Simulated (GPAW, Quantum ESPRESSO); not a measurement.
# Near-edge structure at the N K edge of BN (P6_3/mmc), part 2 of 5

Do two independent programs agree on the N K edge of BN (P6_3/mmc)? The same cell and functional are run with XSpectra and with GPAW.

Quantum ESPRESSO 7.5 and GPAW 26.7.0; core-hole supercells, plane-wave PAW LDA.

So far. Step 2 (Ground state of the crystal (Quantum ESPRESSO)): The mesh shows a gap of 4.10 eV, so the hole is first treated in a charged cell, without the excited electron. Step 3 (Spectrum without a core hole, N atom 1 (Quantum …): Main maxima below 24 eV (height): 3.2 eV (0.81), 5.0 eV (0.80), 8.6 eV (1.53), 10.9 eV (0.88), 13.6 eV (1.21) and 16.3 eV (2.15).

The database entry behind the starting cell differs from later determinations by our own check (about 0.3 % short, minor phase), so it need not match the best structure at ambient conditions.

## (6) The atom with a core hole (Quantum ESPRESSO)

Level of this step: all-electron atom with a core hole and its PAW potential, LDA, scalar-relativistic (Quantum ESPRESSO).

The frozen core must hold the hole, so the absorber gets a data set of its own.

N.lda-n-kjpaw-1sch.ld1.in reads:

```
&input
   title='N', zed=7., rel=1, iswitch=3, dft='PZ',
   config='1s1 2s2 2p4'
/
&inputp
   file_pseudopw='N.lda-n-kjpaw-1sch.UPF', author='',
   lpaw=.true.,
   pseudotype=3,
   lloc=-1,
   rcloc=1.2,
   which_augfun='PSQ',
   rmatch_augfun_nc=.true.,
   nlcc=.true.,
   new_core_ps=.true.,
   rcore=0.7,
   tm=.true.,
   zval=6,
   lgipaw_reconstruction=.true., use_paw_as_gipaw=.true.
/
4
2S  1  0  2.00  0.00  1.00  1.30  0.0
2S  1  0  0.00  2.00  1.00  1.30  0.0
2P  2  1  4.00  0.00  0.90  1.35  0.0
2P  2  1  0.00  0.05  0.90  1.35  0.0
```

Launch:

```bash
ld1.x < N.lda-n-kjpaw-1sch.ld1.in > N.lda-n-kjpaw-1sch.ld1.out
```

The program printed:

```text
     [... banner and references ...]
PAW data will be used for GIPAW calculation
     --------------------------- All-electron run ----------------------------

     N
     scalar relativistic calculation

     atomic number is  7.00
     dft =PZ   lsd =0 sic =0 latt =0  beta=0.20 tr2=1.0E-14
     Exchange-correlation= PZ
                           (   1   1   0   0   0   0   0)
     mesh =1085 r(mesh) =  99.89202 a.u. xmin = -7.00 dx = 0.01250
     1 Ry =  13.60569312 eV, c = 137.03599908

     n l     nl                  e(Ry)          e(Ha)          e(eV)
     1 0     1S 1( 1.00)       -31.8956       -15.9478      -433.9621
     2 0     2S 1( 2.00)        -1.5336        -0.7668       -20.8657
     2 1     2P 1( 4.00)        -0.7138        -0.3569        -9.7113

     final scf error:  8.4E-15 reached in  29 iterations

     Etot =     -78.736597 Ry,     -39.368299 Ha,   -1071.265979 eV

     Ekin =      78.255213 Ry,      39.127607 Ha,    1064.716416 eV
     Encl =    -191.187980 Ry,     -95.593990 Ha,   -2601.244983 eV
     Eh   =      44.001144 Ry,      22.000572 Ha,     598.666061 eV
     Exc  =      -9.804974 Ry,      -4.902487 Ha,    -133.403472 eV

     normalization and overlap integrals

     s(1S/1S) =  1.000000  <r> =   0.2216  <r2> =    0.0661  r(max) =   0.1447
     s(1S/2S) = -0.000183
     s(2S/2S) =  1.000000  <r> =   1.2273  <r2> =    1.8348  r(max) =   0.9315
     s(2P/2P) =  1.000000  <r> =   1.2535  <r2> =    2.0803  r(max) =   0.8119

     ------------------------ End of All-electron run ------------------------

     --------------------- Generating PAW atomic setup --------------------

      Generating local potential from pseudized AE potential:
      Matching radius rcloc =   1.2000

[...]
(   1   1   0   0   0   0   0)
     mesh =1085 r(mesh) =  99.89202 a.u. xmin = -7.00 dx = 0.01250
     1 Ry =  13.60569312 eV, c = 137.03599908

     n l     nl                  e(Ry)          e(Ha)          e(eV)
[...]
final scf error:  8.4E-15 reached in  29 iterations

     Etot =     -78.736597 Ry,     -39.368299 Ha,   -1071.265979 eV

     Ekin =      78.255213 Ry,      39.127607 Ha,    1064.716416 eV
     Encl =    -191.187980 Ry,     -95.593990 Ha,   -2601.244983 eV
     Eh   =      44.001144 Ry,      22.000572 Ha,     598.666061 eV
     Exc  =      -9.804974 Ry,      -4.902487 Ha,    -133.403472 eV

     normalization and overlap integrals

     s(1S/1S) =  1.000000  <r> =   0.2216  <r2> =    0.0661  r(max) =   0.1447
     s(1S/2S) = -0.000183
     s(2S/2S) =  1.000000  <r> =   1.2273  <r2> =    1.8348  r(max) =   0.9315
     s(2P/2P) =  1.000000  <r> =   1.2535  <r2> =    2.0803  r(max) =   0.8119

     ------------------------ End of All-electron run ------------------------

     ---------------------- Testing the pseudopotential ----------------------

     N
     scalar relativistic calculation

     atomic number is  7.00   valence charge is  6.00
     dft = SLA  PZ   NOGX NOGC   lsd =0 sic =0 latt =0  beta=0.20 tr2=1.0E-14
     mesh =1085 r(mesh) =  99.89202 xmin = -7.00 dx = 0.01250

     n l     nl             e AE (Ry)        e PS (Ry)    De AE-PS (Ry)
     1 0     2S   1( 2.00)       -1.53360       -1.53361        0.00001
     2 1     2P   1( 4.00)       -0.71377       -0.71377        0.00001

     eps = 2.1E-17  iter =  4

     Etot =     -78.736597 Ry,     -39.368299 Ha,   -1071.265979 eV
     Etotps =   -33.992339 Ry,     -16.996170 Ha,    -462.489336 eV

     Ekin =      31.584090 Ry,      15.792045 Ha,     429.723436 eV
     Encl =     -82.557208 Ry,     -41.278604 Ha,   -1123.248041 eV
     Ehrt =      26.785749 Ry,      13.392875 Ha,     364.438688 eV
     Ecxc =      -9.804970 Ry,      -4.902485 Ha,    -133.403420 eV
     (Ecc =      -0.141364 Ry,      -0.070682 Ha,      -1.923351 eV)

     ---------------------- End of pseudopotential test ----------------------
```

Elapsed: 0.77 s, on 1 MPI rank of Intel Xeon Platinum 8488C (Sapphire Rapids), shared host; peak memory 0.12 GiB.

Removing the core electron and adding it to the valence shell costs the free atom 399.6 eV.

## (7) Supercell with FCH, N atom 1 (Quantum ESPRESSO)

The holes are 5.0 Å apart. The excited electron is left out and a uniform background balances the charge.

scf.in reads:

```
&control
   calculation='scf', prefix='x', pseudo_dir='../pp', outdir='tmp', tprnfor=.true.
/
&system
   ibrav=0, nat=16, ntyp=3, nbnd=36
   ecutwfc=46, ecutrho=370
   occupations='fixed'
   tot_charge=1
/
&electrons
   conv_thr=1.6e-07, electron_maxstep=120
   mixing_beta=0.5
/
ATOMIC_SPECIES
N0 1.0 N.lda-n-kjpaw-1sch.UPF
N 1.0 N.lda-n-kjpaw.UPF
B 1.0 B.lda-n-kjpaw.UPF
CELL_PARAMETERS angstrom
  4.99648000 0.00000000 0.00000000
  -2.49824000 4.32707861 0.00000000
  0.00000000 0.00000000 6.63570000
ATOMIC_POSITIONS crystal
N0   0.33333333 0.16666667 0.25000000
N    0.33333333 0.66666667 0.25000000
N    0.83333333 0.16666667 0.25000000
N    0.83333333 0.66666667 0.25000000
N    0.16666667 0.33333333 0.75000000
N    0.16666667 0.83333333 0.75000000
N    0.66666667 0.33333333 0.75000000
N    0.66666667 0.83333333 0.75000000
B    0.33333333 0.16666667 0.75000000
B    0.33333333 0.66666667 0.75000000
B    0.83333333 0.16666667 0.75000000
B    0.83333333 0.66666667 0.75000000
B    0.16666667 0.33333333 0.25000000
B    0.16666667 0.83333333 0.25000000
B    0.66666667 0.33333333 0.25000000
B    0.66666667 0.83333333 0.25000000
K_POINTS automatic
4 4 3 0 0 0
```

Launch:

```bash
OMP_NUM_THREADS=1 mpirun --oversubscribe --bind-to none -np 4 pw.x -nk 4 -in scf.in > scf.out
```

The program printed:

```text
     [... banner and references ...]
[banner, memory and clock lines left out]
using ibrav=0 with symmetry is DISCOURAGED, use correct ibrav instead

     G-vector sticks info

     bravais-lattice index     =            0
     lattice parameter (alat)  =       9.4420  a.u.
     unit-cell volume          =     968.1492 (a.u.)^3
     number of atoms/cell      =           16
     number of atomic types    =            3
     number of electrons       =        64.00
     number of Kohn-Sham states=           36
     kinetic-energy cutoff     =      46.0000  Ry
     charge density cutoff     =     370.0000  Ry
     scf convergence threshold =      1.6E-07
     mixing beta               =       0.5000
     number of iterations used =            8  plain     mixing
     Exchange-correlation= SLA  PZ   NOGX NOGC
                           (   1   1   0   0   0   0   0)

     celldm(1)=   9.441979  celldm(2)=   0.000000  celldm(3)=   0.000000
     celldm(4)=   0.000000  celldm(5)=   0.000000  celldm(6)=   0.000000

     crystal axes: (cart. coord. in units of alat)
               a(1) = (   1.000000   0.000000   0.000000 )
               a(2) = (  -0.500000   0.866025   0.000000 )
               a(3) = (   0.000000   0.000000   1.328075 )

     reciprocal axes: (cart. coord. in units 2 pi/alat)
               b(1) = (  1.000000  0.577350 -0.000000 )
               b(2) = (  0.000000  1.154701  0.000000 )
               b(3) = (  0.000000 -0.000000  0.752970 )

     ../pp/N.lda-n-kjpaw-1sch.UPF
     Pseudo is Projector augmented-wave + core cor, Zval =  6.0
     Shape of augmentation charge: PSQ
     Using radial grid of 1085 points,  4 beta functions with:
                l(1) =   0
[...]
total energy              =    -316.38186421 Ry
     estimated scf accuracy    <       0.00000059 Ry

     iteration # 11     ecut=    46.00 Ry     beta= 0.50
     Davidson diagonalization with overlap
     ethr =  9.21E-10,  avg # of iterations =  3.8

     negative rho (up, down):  9.383E-03 0.000E+00

     End of self-consistent calculation

          k = 0.0000 0.0000 0.0000 (  5109 PWs)   bands (ev):

   -16.3949 -12.7478 -11.8551 -10.8556 -10.8556  -8.7531  -8.7531  -8.7155
    -7.3051  -7.3051  -5.2496  -3.2982  -3.2497  -3.2216  -3.2216  -2.2503
    -2.2503  -0.8863  -0.2849   1.0041   1.4512   1.4512   1.4936   1.5030
     1.5030   2.6105   2.6105   4.3275   4.3275   4.5347   4.6514   4.6514
     8.0487   8.0487   8.3538   9.3542

     [... bands of 7 further k-points ...]

     highest occupied, lowest unoccupied level (ev):     5.2755    8.0331

!    total energy              =    -316.38186434 Ry
     total all-electron energy =     -1236.733013 Ry
     estimated scf accuracy    <          6.1E-09 Ry

     The total energy is the sum of the following terms:
     one-electron contribution =     -71.03693021 Ry
     hartree contribution      =      69.87069143 Ry
     xc contribution           =     -70.71236842 Ry
     ewald contribution        =    -152.69527185 Ry
     one-center paw contrib.   =     -91.80798530 Ry

     convergence has been achieved in  11 iterations

     negative rho (up, down):  9.383E-03 0.000E+00

     Forces acting on atoms (cartesian axes, Ry/au):

     atom    1 type  1   force =     0.00000000    0.00000000    0.00000000
     atom    2 type  2   force =     0.00003438    0.00001985    0.00000000
     atom    3 type  2   force =     0.00000000   -0.00003970    0.00000000
[...]
atom   15 type  3   force =     0.07686716    0.04437927    0.00000000
     atom   16 type  3   force =     0.00000000    0.00000000    0.00000000

     Total force =     0.153807     Total SCF correction =     0.000058

     XML data file, charge density, pseudopotentials, collected wavefunctions
```

The job ended after 12 s (4 MPI ranks; peak memory 0.14 GiB).

Energy with the hole: -16826.610 eV, cores included.

[end of part 2 of 5]

[Banner, clock and machine lines of the logs are left out without a mark of their own.]

[Logs are printed without paths, hosts, clocks, repeated set-up lines and the standing remarks that a program may print on its own settings, such as how far it seeks lower states.]

[Hosts, paths, dates, database ids (printed as entryN), source tags and the programs' standing remarks are cut or masked in the printed files.]

[Lists of maxima count a maximum above −3 eV only where it reaches 4 % of the highest in the window and stands out from its surroundings by 2 % of it (1.5 % where it reaches 55 %); shoulders and weaker maxima are passed over, and of the rest the first, up to two pre-edge ones and the few strongest are named.]
